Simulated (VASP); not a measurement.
# SnO₂, self-consistent run: which settings are enough?

SnO₂, R3m (no. 160), 3 atoms in the cell. PBE with TS; PAW potentials Sn_d, O (PBE set). VASP 6.6.1. The cell is changed on purpose: last atom moved by 0.04 Å along z, cell strained by +1.0% along z.

Wanted: energy within 10 meV/atom.

What the run is for: energy.

POSCAR:
```
SnO2
1.0
    1.6170930752      0.9336291223      4.8485985098
   -1.6170930752      0.9336291223      4.8485985098
    0.0000000000     -1.8672582446      4.8485985098
Sn O
1 2
Direct
    0.5000000000      0.5000000000      0.5000000000
    0.7628300000      0.7628300000      0.7628300000
    0.2399474300      0.2399474300      0.2399474300
```

The series start from Plane-wave cutoff (eV): 520; k-point mesh: 8 × 8 × 8; Precision mode (PREC): Accurate; Aspherical gradient terms in the spheres (LASPH): yes; Density mixing: defaults. Each series keeps the choices made before it, and each single choice may use up half of a tolerance.

## Plane-wave cutoff (eV)

| Plane-wave cutoff (eV) | Energy less reference (meV/atom) | SCF iterations | Time (s) |
|---|---|---|---|
| 320 | -53 | 14 | 42 |
| 400 | -8 | 14 | 49 |
| 460 | 2 | 14 | 56 |
| 520 | 4 | 14 | 79 |
| 600 | 3 | 14 | 100 |
| 700 | 1 | 14 | 121 |
| 840 (reference) | 0 | 14 | 178 |

Chosen: 460, the loosest value from which every tighter one stays within half of the tolerance.

## k-point mesh

| k-point mesh | Energy less reference (meV/atom) | SCF iterations | Time (s) |
|---|---|---|---|
| 3 × 3 × 3 | 28 | 14 | 15 |
| 4 × 4 × 4 | 4 | 14 | 18 |
| 5 × 5 × 5 | 1 | 14 | 22 |
| 7 × 7 × 7 | 0 | 14 | 38 |
| 8 × 8 × 8 | 0 | 14 | 56 |
| 10 × 10 × 10 | 0 | 14 | 84 |
| 13 × 13 × 13 | 0 | 14 | 161 |
| 16 × 16 × 16 (reference) | 0 | 14 | 310 |

Chosen: 4 × 4 × 4.

## Precision mode (PREC)

| Precision mode (PREC) | Energy less reference (meV/atom) | SCF iterations | Time (s) |
|---|---|---|---|
| SingleN | -2 | 14 | 20 |
| Normal | 0 | 14 | 14 |
| Accurate (reference) | 0 | 14 | 18 |

Chosen: SingleN.

The chosen value ran slower here than the next tighter one.

## Aspherical gradient terms in the spheres (LASPH)

| Aspherical gradient terms in the spheres (LASPH) | Energy less reference (meV/atom) | SCF iterations | Time (s) |
|---|---|---|---|
| yes | 0 | 14 | 20 |
| no | 1 | 14 | 13 |

Chosen: no, the fastest of those that stay within half of the tolerance.

## Density mixing

| Density mixing | Energy less reference (meV/atom) | SCF iterations | Time (s) |
|---|---|---|---|
| defaults | 0 | 14 | 13 |
| AMIX=0.4 AMIN=0.6 IMIX=2 | 0 | 33 | 22 |
| INIMIX=0 | 0 | 14 | 14 |
| AMIX=0.4 IMIX=1 | 0 | 21 | 15 |
| WC=0 | 0 | 14 | 14 |
| MIXPRE=2 | 0 | 13 | 11 |
| AMIN=0.01 | 0 | 14 | 13 |

Chosen: defaults; no other choice that stays within half of the tolerance saves 30 % of the time.

## All choices together

| Input | Energy less reference (meV/atom) |
|---|---|
| the program's defaults (naive) | -7 |
| chosen settings | 5 |
| reference settings throughout | 0 |

The tolerance is met.

## The input

INCAR:
```
  GGA = PE
  IVDW = 2
  ISMEAR = 0
  SIGMA = 0.03
  LWAVE = False
  LCHARG = False
  ISIF = 2
  PREC = SingleN
  LASPH = False
  LREAL = False
  ALGO = Normal
  EDIFF = 1E-6
  NELM = 120
  GGA_COMPAT = False
  ENCUT = 460
  EFERMI = MIDGAP
```

KPOINTS:
```
Automatic mesh
0
Gamma
  4 4 4
  0 0 0
```

Commands:
```
cat potpaw_PBE.64/Sn_d/POTCAR potpaw_PBE.64/O/POTCAR > POTCAR
mpirun -np 1 vasp_std > vasp.out
```

The naive input happens to agree within the tolerance here, in 14 s.

The chosen input took VASP 6.6.1 13 s on 1 core (Intel Xeon Platinum 8488C (Sapphire Rapids)), a shared host.

## An input that fails: cutoff far too low

It runs to its end, but against the unchanged starting input it is off by 2093 meV/atom in the energy.

Changes against the starting input:
```
- NELM = 120
- ENCUT = 520
+ NELM = 70
+ ENCUT = 140
```
